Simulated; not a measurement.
# Band structure of Al

```
Al
1.0
    -1.61779    1.61779    1.61779
     1.61779   -1.61779    1.61779
     1.61779    1.61779   -1.61779
Al
1
Direct
  0.00000 0.00000 0.00000
```

The cell was built from the bcc type and relaxed in the same program, and has space group Im-3m; it needn't be a known or the stable phase.

Level of theory: DFT, r2SCAN, all-electron LAPW, scalar-relativistic.

The runs use a Γ-centred 19×19×19 k mesh, Fermi–Dirac smearing of 0.05 eV, basis error target 0.5 meV/atom, no spin polarisation.

Points in fractions of the reciprocal vectors of this cell: Γ (0, 0, 0), H (0.5, -0.5, 0.5), N (0, 0, 0.5), P (0.25, 0.25, 0.25). The path joins them by straight lines in the order Γ–H–N–Γ–P–H–P–N; legs that retrace an earlier one aren't tabulated. Energies are in eV from the Fermi level.

Task: Metal or insulator at this level of theory?

Result: No gap opens: metallic or semimetallic.

Task: Tabulate bands 2 to 8, counted from the lowest band of the run, along the path.

Result: 
| k (1/Å) | point | band 2 | band 3 | band 4 | band 5 | band 6 | band 7 | band 8 |
| --- | --- | --- | --- | --- | --- | --- | --- | --- |
| 0.00 | Γ | -66.86 | -66.86 | -66.86 | -11.72 | 13.92 | 13.92 | 13.92 |
| 0.39 |  | -66.86 | -66.86 | -66.86 | -11.12 | 10.37 | 10.37 | 12.65 |
| 0.78 |  | -66.87 | -66.87 | -66.87 | -9.33 | 6.72 | 6.72 | 8.46 |
| 1.17 |  | -66.88 | -66.87 | -66.87 | -6.39 | 4.06 | 4.06 | 5.43 |
| 1.55 |  | -66.88 | -66.88 | -66.88 | -2.38 | 2.46 | 2.46 | 3.61 |
| 1.94 | H | -66.88 | -66.88 | -66.88 | 1.93 | 1.93 | 1.93 | 3.00 |
| 2.22 |  | -66.88 | -66.88 | -66.88 | -0.15 | 0.37 | 2.19 | 3.99 |
| 2.49 |  | -66.88 | -66.88 | -66.87 | -2.12 | -1.46 | 2.99 | 5.13 |
| 2.77 |  | -66.88 | -66.87 | -66.87 | -3.53 | -2.85 | 4.33 | 6.66 |
| 3.04 |  | -66.88 | -66.87 | -66.86 | -4.38 | -3.72 | 6.20 | 8.64 |
| 3.32 | N | -66.88 | -66.87 | -66.86 | -4.66 | -4.01 | 8.60 | 8.64 |
| 3.59 |  | -66.88 | -66.87 | -66.86 | -6.97 | -1.16 | 8.84 | 8.92 |
| 3.86 |  | -66.88 | -66.87 | -66.86 | -9.03 | 2.49 | 9.55 | 9.77 |
| 4.14 |  | -66.87 | -66.86 | -66.86 | -10.52 | 6.59 | 10.74 | 11.14 |
| 4.41 |  | -66.86 | -66.86 | -66.86 | -11.42 | 10.94 | 12.39 | 12.84 |
| 4.69 | Γ | -66.86 | -66.86 | -66.86 | -11.72 | 13.92 | 13.92 | 13.92 |
| 5.02 |  | -66.87 | -66.86 | -66.86 | -11.27 | 11.03 | 11.03 | 11.15 |
| 5.36 |  | -66.87 | -66.86 | -66.86 | -9.92 | 6.89 | 6.89 | 7.72 |
| 5.70 |  | -66.88 | -66.87 | -66.87 | -7.70 | 3.39 | 3.39 | 4.62 |
| 6.03 |  | -66.88 | -66.87 | -66.87 | -4.66 | 0.71 | 0.71 | 2.10 |
| 6.37 | P | -66.87 | -66.87 | -66.87 | -1.13 | -1.13 | -1.13 | 0.61 |
| 6.71 |  | -66.88 | -66.88 | -66.87 | -2.12 | -2.12 | -0.98 | 4.07 |
| 7.04 |  | -66.88 | -66.88 | -66.86 | -2.26 | -2.26 | -1.10 | 9.27 |
| 7.38 |  | -66.88 | -66.88 | -66.87 | -1.55 | -1.55 | -0.43 | 9.88 |
| 7.72 |  | -66.88 | -66.88 | -66.88 | -0.01 | -0.01 | 0.89 | 5.79 |
| 8.05 | H | -66.88 | -66.88 | -66.88 | 1.93 | 1.93 | 1.93 | 3.00 |
| 9.73 | P | -66.87 | -66.87 | -66.87 | -1.13 | -1.13 | -1.13 | 0.61 |
| 9.93 |  | -66.88 | -66.87 | -66.87 | -2.40 | -1.81 | 0.43 | 1.55 |
| 10.12 |  | -66.88 | -66.87 | -66.87 | -3.39 | -2.73 | 2.26 | 3.24 |
| 10.32 |  | -66.88 | -66.87 | -66.86 | -4.09 | -3.43 | 4.37 | 5.21 |
| 10.51 |  | -66.88 | -66.87 | -66.86 | -4.52 | -3.86 | 6.71 | 7.28 |
| 10.70 | N | -66.88 | -66.87 | -66.86 | -4.66 | -4.01 | 8.60 | 8.64 |

The run behind this took 6.6 s on one thread (processor not recorded). The program was a development build.
